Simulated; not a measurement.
Level of theory: DFT PBE, scalar-relativistic, plane waves, PAW. All cells share a 420 eV cutoff and Γ-centred k meshes spaced about 0.3 Å⁻¹ or finer (0.25 for metals, 2π included). No spin polarisation.

Temperature and zero-point effects are left out.

Two relaxed structures of Be2ZnO3:

A.

```
Be Zn O
1.0
    -1.41931    4.32420    2.06757
     1.41931   -4.32420    2.06757
     1.41931    4.32420   -2.06757
Be Zn O
2 1 3
Direct
  0.33179 0.00334 0.32845
  0.67489 0.00334 0.67155
  0.00776 0.00776 0.00000
  0.46866 0.27968 0.18898
  0.09070 0.27968 0.81102
  0.67619 0.17619 0.50000
```

B.

```
Be Zn O
1.0
     4.36012   -2.50590    0.00000
     4.36012    2.50590    0.00000
     0.00000    0.00000    4.63356
Be Zn O
4 2 6
Direct
  0.51373 0.83389 0.00494
  0.83389 0.51373 0.50494
  0.16611 0.48627 0.00494
  0.48627 0.16611 0.50494
  0.18000 0.82000 0.49559
  0.82000 0.18000 0.99559
  0.54856 0.83575 0.36468
  0.16425 0.45144 0.36468
  0.78386 0.21614 0.42947
  0.83575 0.54856 0.86468
  0.45144 0.16425 0.86468
  0.21614 0.78386 0.92947
```

Question: Which would you expect to be lower, and how large is the difference?

Answer: B is lower, by 34 meV/atom. A has Be and Zn ordered on zinc blende sites, space group Imm2 (No. 44), 8.5 Å³/atom and a gap of 3.19 eV on its mesh; B has Be and Zn ordered on wurtzite sites, space group Cmc2_1 (No. 36), 8.4 Å³/atom and a gap of 3.75 eV. In A, Be is surrounded by 4 O at 1.65–1.70 Å; around Zn lie 4 O at 1.97–1.98 Å; O on a site of symmetry m is surrounded by 3 Be at 1.66–1.70 Å and 1 Zn at 1.98 Å; 1 more site not described. In B, Be has 4 O at 1.66–1.68 Å; around Zn lie 4 O at 1.99–2.02 Å; O on a site of symmetry 1 has 3 Be at 1.66–1.68 Å and 1 Zn at 1.99 Å; 1 more site not described. Both come from trial cells of a structure search.

Kohn–Sham gaps at this level usually fall short of measured ones. With atoms moved at random, A and B came back.

Wall time of the runs, where recorded: PBE cell relaxation (2 runs, 6 to 12 atoms), 58 to 71 s each on one thread; PBE phonon run, 19 min on 3 threads. They ran on Intel Xeon Platinum 8488C (Sapphire Rapids). Launch command of the longest: `dft run input.yaml --threads 3 --pin off --max-ram 7680MiB --backend cpu --events-out ev --progress --plain --runs-dir out`. Each time covers all that its run computed. The hosts were shared, and the program was a development build.
